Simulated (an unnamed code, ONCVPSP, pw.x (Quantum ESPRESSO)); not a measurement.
# Equation-of-state test of one ONCV potential (chlorine)

| Item | Value |
| --- | --- |
| Element | Cl |
| Generator | ONCVPSP 4.0.1 |
| Type | optimised norm-conserving Vanderbilt (ONCV) |
| Functional | PBEsol |
| Relativity | scalar-relativistic |
| Frozen core | [Ne] |
| Valence charge | 7 |
| Reference configuration | 3s1 3p6 |
| Partial waves | 3s: rc 1.15 bohr, ncon 4, nbas 8, qcut 5.2 1/bohr, local; 3p: rc 1.15 bohr, ncon 3, nbas 8, qcut 6.7 1/bohr, 1 projector |
| Local potential | the s channel |
| Core correction | none |

Atomic tests: cutoffs needed: 18 Ha and 54 Ha (the cutoffs (Ha) at which the residual kinetic energy of the hardest occupied pseudo-wave falls to 1 and 0.1 mHa per electron); ghost test: no bound ghost flagged; no localised positive-energy state flagged; largest excitation error: +13 meV (all-electron minus pseudo) for 3s2 3p3, out of 4 test configurations.

Crystal test: fcc Cl in pw.x 7.5, no spin, 13³ k-points, Fermi–Dirac smearing 0.01 Ry, cutoffs 125/500 Ry. The reference is all-electron LAPW (unnamed code) with the same functional, mesh and smearing; V0 and B0 come from Birch–Murnaghan fits to the pressures at five volumes. Errors are pseudo minus all-electron; Δ is the rms difference of the E(V) curves that follow from these fits, minima aligned, over ±6 % about the mean V0. Mesh and smearing are coarse, so the numbers serve the comparison and aren't converged zero-temperature values; the lattice is a test structure that the element need not adopt.

```csv
V (Å³/atom),P all-electron (GPa),P pseudo (GPa)
18.335,2.39,4.97
18.817,1.08,3.37
19.300,-0.05,1.99
19.782,-1.01,0.80
20.265,-1.83,-0.20
```

All-electron: a0 = 4.256 Å (V0 = 19.28 Å³/atom), B0 = 41.8 GPa.

Pseudopotential: mean pressure error (GPa): +2.07; a0 (Å): 4.320; a0 error (%): +1.51; B0 error (%): -3.2; Δ (meV/atom): 8.0. This is a poor potential for the solid.

Question: At the middle volume, how do free energy and pressure move when the wave cutoff is lowered (ecutrho kept at four times it)?

Answer:

```json
{"cutoff (Ry)": "56", "shift of F (meV/atom)": "+22.0", "shift of P (GPa)": "-0.49"}
{"cutoff (Ry)": "75", "shift of F (meV/atom)": "+10.2", "shift of P (GPa)": "+0.03"}
{"cutoff (Ry)": "100", "shift of F (meV/atom)": "+5.2", "shift of P (GPa)": "-0.16"}
```

The run at the middle volume (84 k-points, 5 iterations) took about 21 s on one core of a shared host (AMD EPYC 9R14, 192 threads, 1480 GiB, load 92).
